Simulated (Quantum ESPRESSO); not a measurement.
The system is TaSe2.

```
Ta Se
1.0
     0.00000    3.18769    3.18769
     3.18769    0.00000    3.18769
     3.18769    3.18769    0.00000
Ta Se
1 2
Direct
  0.00000 0.00000 0.00000
  0.25000 0.25000 0.25000
  0.75000 0.75000 0.75000
```

Measurements of this composition are mostly on another form, of space group No. 194.

Base run:

* Program: Quantum ESPRESSO 7.5
* Functional: revPBE
* Potentials or basis: PseudoDojo 0.4.1 SR PBE standard
* Cutoff: 1170 eV
* Density cutoff: 4680 eV
* k mesh: 5 × 5 × 5
* Occupations: gaussian, width 0.05 eV
* Spin: collinear spin, ferromagnetic start
* Starting moments: [1.0, 0.0, 0.0] μB
* Hubbard terms: Ta d U = 3 eV

Its results: band gap on the k mesh none (metal or under the smearing width); pressure 4.7 GPa; net moment 1.67 μB per cell; site moments Ta +1.26; Se -0.12 μB.

**Question.** After a change of settings the same cell gave: band gap on the k mesh none (metal or under the smearing width); pressure 2.8 GPa; net moment 1.67 μB per cell; site moments Ta +1.24; Se -0.11 μB. Which change was it?
A. functional from revPBE to PBEsol
B. functional from revPBE to PW91
C. functional from revPBE to RPBE
D. functional from revPBE to LDA

**Answer.** B.

PW91 binds more tightly than revPBE, so the same cell stands under less pressure.

Caveats: the potentials were made for another functional, which shifts forces and pressure.

Runs at the PBE level aren't shown here.

Wall-clock times with 3 atoms in the input: LDA+U single point, 59 s; RPBE+U single point, 61 s; revPBE+U single point, 67 s; PBEsol+U single point, 69 s; PW91+U single point, 98 s. They ran on 2 MPI ranks of Arm Neoverse V1. Launch command of the longest: `OMP_NUM_THREADS=1 mpirun -n 2 pw.x -nk 2 -in pw.in > pw.out`. Each time covers all that its run computed. The hosts were shared, so the times are rough.
